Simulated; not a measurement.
# SbSCl (Janus 2H monolayer) under strain

SbSCl as a Janus 2H monolayer, relaxed with r2SCAN. The sheet's in-plane cell has a = 3.803 Å, b = 3.803 Å (γ = 120.0°), and its outermost atoms lie 3.42 Å apart along the normal. Sb is surrounded by 3 S at 2.67 Å and 3 Cl at 2.91 Å; S is surrounded by 3 Sb at 2.67 Å; Cl is surrounded by 3 Sb at 2.91 Å.

The axes x, y and z are those of this cell:
```yaml
crystal:
  lattice:
    - [3.80349, 0.00000, 0.00000]
    - [-1.90175, 3.29392, 0.00000]
    - [0.00000, 0.00000, 30.03914]
  atoms:
    - { symbol: Sb, position: [0.33333, 0.66667, 0.30385] }
    - { symbol: S, position: [0.66667, 0.33333, 0.35449] }
    - { symbol: Cl, position: [0.66667, 0.33333, 0.24048] }
```
Periodic in the plane only; c spans the vacuum.

Unstrained: With PBE the valence top lies at Γ–K (0.38 of the way from Γ) and the conduction bottom at M, 1.663 eV higher; the smallest vertical gap, at Γ–M (0.50 of the way from Γ), is 2.212 eV. r2SCAN gives an indirect gap of 1.844 eV, from Γ–K (0.38 of the way from Γ) to M; the least direct gap is 2.392 eV at Γ–M (0.50 of the way from Γ). The HSE06 gap is indirect, 2.248 eV (Γ–K (0.38 of the way from Γ) to M), below the direct gap of 2.833 eV at Γ–M (0.50 of the way from Γ). Meshes: PBE 12×12×1, r2SCAN 12×12×1, HSE06 6×6×1. Strains are changes of length per length. After each strain the atoms were relaxed again with r2SCAN within the symmetry that the strain leaves, so tilts or polar shifts that break it weren't tested; points keep the names that they have in the unstrained zone. No spin polarisation. The prototype was imposed, so other structures may be more stable.

Changes of the least gap in eV (an overlap counts as a negative gap):
```tsv
strain	area change (%)	space group	PBE	r2SCAN	HSE06	energy rise, r2SCAN (meV/atom)
in-plane biaxial +3.0 %	+6.1	–	+0.209	+0.213	+0.235	13.7
in-plane biaxial -2.0 %	-4.0	–	-0.155	-0.158	-0.175	6.1
in-plane biaxial +2.5 %	+5.1	–	+0.177	+0.181	+0.200	9.6
```

In-plane biaxial +3.0 %. HSE06: the gap goes from 2.248 to 2.483 eV (+0.235 eV); the edges go from Γ–K (0.38) → M to Γ–K (0.41) → M. Stress change with r2SCAN, compression positive: xx -1.65, yy -1.65 N/m.

In-plane biaxial -2.0 %. HSE06: the gap goes from 2.248 to 2.073 eV (-0.175 eV); the edges go from Γ–K (0.38) → M to Γ–K (0.35) → M. Stress change with r2SCAN, compression positive: xx +1.23, yy +1.23 N/m.

In-plane biaxial +2.5 %. HSE06: the gap goes from 2.248 to 2.448 eV (+0.200 eV); the edges go from Γ–K (0.38) → M to Γ–K (0.41) → M. Stress change with r2SCAN, compression positive: xx -1.39, yy -1.39 N/m.

Spin-orbit coupling is left out, which matters wherever the heavy atoms make up the band edges.

Where an edge lies off the special points, it is a point of the mesh or the k point where a search put PBE's edge or least direct gap, reused for the other functionals, whose own edges may lie a little apart.

The meshes of the hybrids are coarse, so their gaps aren't converged to the digits shown.

Wall time of the runs with 3 atoms in the input: PBE single point (4 runs), 12 to 15 s each; r2SCAN single point (4 runs), 24 to 33 s each; HSE06 single point (4 runs), 6 to 7.1 min each. They ran on 4 threads of Intel Xeon at 2.5 GHz (Skylake/Cascade Lake). Launch command: `dft run input.yaml --threads 4 --pin off --max-ram 5529MiB --backend cpu --events-out ev --progress --plain --runs-dir out`. Each time covers all that its run computed. The hosts were shared with other jobs. The program was a development build.
